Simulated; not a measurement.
Theory: DFT PBE, scalar-relativistic, plane waves, PAW. Settings: cutoff 420 eV, Γ-centred meshes spaced at most about 0.3 Å⁻¹, and about 0.25 Å⁻¹ or finer for metals (2π included), Gaussian smearing. No spin polarisation.

Temperature and zero-point effects are left out.

Two forms of Cd4O3 were relaxed alike.

A.

```xyz
7
Lattice="4.7780 0.0000 0.0000 0.0000 4.7780 0.0000 0.0000 0.0000 4.7780" Properties=species:S:1:pos:R:3 pbc="T T T"
Cd    0.0000    2.3890    2.3890
Cd    2.3890    0.0000    2.3890
Cd    2.3890    2.3890    0.0000
Cd    0.0000    0.0000    0.0000
O     2.3890    0.0000    0.0000
O     0.0000    2.3890    0.0000
O     0.0000    0.0000    2.3890
```

B.

```xyz
7
Lattice="4.9257 0.0000 0.0000 0.0000 4.9257 0.0000 0.0000 0.0000 4.9257" Properties=species:S:1:pos:R:3 pbc="T T T"
Cd    3.5622    1.3635    1.3635
Cd    1.3635    3.5622    1.3635
Cd    1.3635    1.3635    3.5622
Cd    3.5622    3.5622    3.5622
O     0.0000    0.0000    2.4628
O     2.4628    0.0000    0.0000
O     0.0000    2.4628    0.0000
```

Question: Which form is favoured at zero pressure, and by what margin per atom?

Answer: B is lower, by 114 meV/atom. A has space group Pm-3m (No. 221), 15.6 Å³/atom and no gap on its mesh; B has space group P-43m (No. 215), 17.1 Å³/atom and a gap of 0.42 eV. Counting O atoms around Cd (those within 1.25 times the shortest such distance or 1.15 times the sum of covalent radii, 1.27 where that leaves under three; a slash parts the counts of unlike sites), A has Cd 4/6 and B has Cd 3. The lower one is the more open, so pressure narrows the difference. In A, Cd on a site of symmetry 4/mmm has 4 O at 2.39 Å; Cd on a site of symmetry m-3m is surrounded by 6 O at 2.39 Å; O is surrounded by 6 Cd at 2.39 Å. In B, Cd is surrounded by 3 O at 2.22 Å; O is surrounded by 4 Cd at 2.22 Å. Both come from invented guesses. The lowest form computed isn't among them: it has space group R-3m (No. 166), 15.0 Å³/atom and lies 5 meV/atom below the best shown.

Kohn–Sham gaps at this level usually fall short of measured ones. Cells relaxed within their symmetry can be saddle points. Some structure types and database cells were kept out of the candidates from the start, so a known form may be missing.
